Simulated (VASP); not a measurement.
Cr3B4:

```xyz
7
Lattice="3.9800 0.0000 0.0000 0.0000 3.9800 0.0000 0.0000 0.0000 3.9800" Properties=species:S:1:pos:R:3 pbc="T T T"
Cr    0.0000    1.9900    1.9900
Cr    1.9900    1.9900    0.0000
Cr    1.9900    0.0000    1.9900
B     0.0000    1.9900    0.0000
B     1.9900    0.0000    0.0000
B     0.0000    0.0000    1.9900
B     1.9900    1.9900    1.9900
```

The cell was built by a generator and needn't be a form met in nature.

| Item | Value |
| --- | --- |
| Program | VASP 6.6.1 |
| Task | relaxation of cell and atoms |
| Functional | PBE |
| Potentials or basis | VASP PAW PBE potentials, release 64 (Cr_pv, B) |
| Cutoff | 520 eV |
| k mesh | 4 × 4 × 4 |
| Occupations | gaussian, width 0.15 eV |
| Spin | collinear spin, ferromagnetic start |
| Starting moments | [3.0, 3.0, 3.0, 0.0, 0.0, 0.0, 0.0] μB |

At the start: pressure 25.5 GPa; volume 9.01 Å³/atom.

**Question.** How do energy, volume and symmetry change on relaxing?

**Answer.** Over 5 steps the energy falls by 70.1 meV/atom and the volume is 9.95 Å³/atom (+10.5 %); space group Pm-3m (No. 221, to 0.05 Å); moment 1.65 μB per cell.

The path:
| step | energy change (eV) | largest force (eV/Å) | pressure (GPa) | volume (Å³) |
| --- | --- | --- | --- | --- |
| 1 | 0.0000 | 0.0000 | 25.55 | 63.04 |
| 2 | 0.1641 | 0.0000 | -15.07 | 77.08 |
| 3 | -0.4743 | 0.0000 | 4.35 | 68.42 |
| 4 | -0.4888 | 0.0000 | -1.57 | 70.13 |
| 5 | -0.4905 | 0.0000 | -0.12 | 69.66 |

Final structure:
```cif
data_structure
_symmetry_space_group_name_H-M 'P 1'
_symmetry_Int_Tables_number 1
_cell_length_a 4.1146
_cell_length_b 4.1146
_cell_length_c 4.1146
_cell_angle_alpha 90.000
_cell_angle_beta 90.000
_cell_angle_gamma 90.000
_cell_volume 69.66
loop_
_atom_site_label
_atom_site_type_symbol
_atom_site_fract_x
_atom_site_fract_y
_atom_site_fract_z
_atom_site_occupancy
Cr1 Cr 0.00000 0.50000 0.50000 1
Cr2 Cr 0.50000 0.50000 0.00000 1
Cr3 Cr 0.50000 0.00000 0.50000 1
B1 B 0.00000 0.50000 0.00000 1
B2 B 0.50000 0.00000 0.00000 1
B3 B 0.00000 0.00000 0.50000 1
B4 B 0.50000 0.50000 0.50000 1
```

Caveat: the k mesh is coarse (spacing up to 0.39 Å⁻¹), so the values aren't converged.

Run time: the PBE cell relaxation behind this (7 atoms in its input) took 53 s (wall time) on one MPI rank of Intel Xeon 6975P-C (Granite Rapids). Command: `mpirun -np 1 vasp_std > vasp.out`. The host was shared, so the time is rough.
